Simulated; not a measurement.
# PbSe: a single-point run

The task is a single-point run on PbSe. The structure is shown as the input types it. The cell is built on a prototype (zincblende) and needn't be the phase found in nature.

Program: an electronic-structure code. Level of theory: density functional or hybrid calculation with the settings of its input, plane waves (as first typed). These are calculated values, not measurements.

3 further runs of the same task are left out: 3 that didn't finish.

## (1) The structure to begin with

The structure is cubic, space group F-43m (No. 216). The conventional cell has a = 6.846 Å, b = 6.846 Å, c = 6.846 Å, α = 90.00°, β = 90.00°, γ = 90.00°. Pb (site symmetry -43m) is surrounded by 4 Se at 2.96 Å. Se (site symmetry -43m) has 4 Pb at 2.96 Å as nearest neighbours.

As a file:

```cif
data_structure
_symmetry_space_group_name_H-M 'F-43m'
_symmetry_Int_Tables_number 216
_cell_length_a 6.8464
_cell_length_b 6.8464
_cell_length_c 6.8464
_cell_angle_alpha 90.000
_cell_angle_beta 90.000
_cell_angle_gamma 90.000
_cell_volume 320.91
loop_
_atom_site_label
_atom_site_type_symbol
_atom_site_symmetry_multiplicity
_atom_site_Wyckoff_symbol
_atom_site_fract_x
_atom_site_fract_y
_atom_site_fract_z
_atom_site_occupancy
Pb1 Pb 4 a 0.00000 0.00000 0.00000 1
Se1 Se 4 d 0.25000 0.25000 0.75000 1
```

## (2) Running it

input.yaml reads:

```yaml
crystal:
  lattice:
    - [0.0, 3.423204131, 3.423204131]
    - [3.423204131, 0.0, 3.423204131]
    - [3.423204131, 3.423204131, 0.0]
  atoms:
    - { symbol: Pb, position: [0.0, 0.0, 0.0] }
    - { symbol: Se, position: [0.25, 0.25, 0.25] }
kpoints:
  mp_grid: { grid: [4, 4, 4] }
hamiltonian:
  xc: pbe
scf:
  occupations: { method: fixed }
  n_extra_bands: 4
  max_iter: 75
output:
  forces: true
  stress: true
  eigenvalues: true
basis:
  ecutwfc: 80
```

Started as:

```
> dft run input.yaml --threads 4 --pin off --max-ram 3686MiB --backend cpu --events-out ev --progress --plain --runs-dir out
```

What happens when this is run?

This run ends as converged, with warnings (cutoff below recommended). It gives a pressure of 149 GPa, which is large; a structure far from rest gives such values too, whatever the setting.

In the input, basis.ecutwfc is 80. With so few plane waves the basis is incomplete by a wide margin. The potentials' recommended cutoff is 420 eV.

The test: delete basis.ecutwfc (the default then holds).

Of two timed runs behind this (inputs of 2 atoms), the shorter took 0.29 s of wall time and the longer 0.59 s, on 4 threads (processor not recorded). Among them: PBE single point, 0.59 s. The program was a development build.
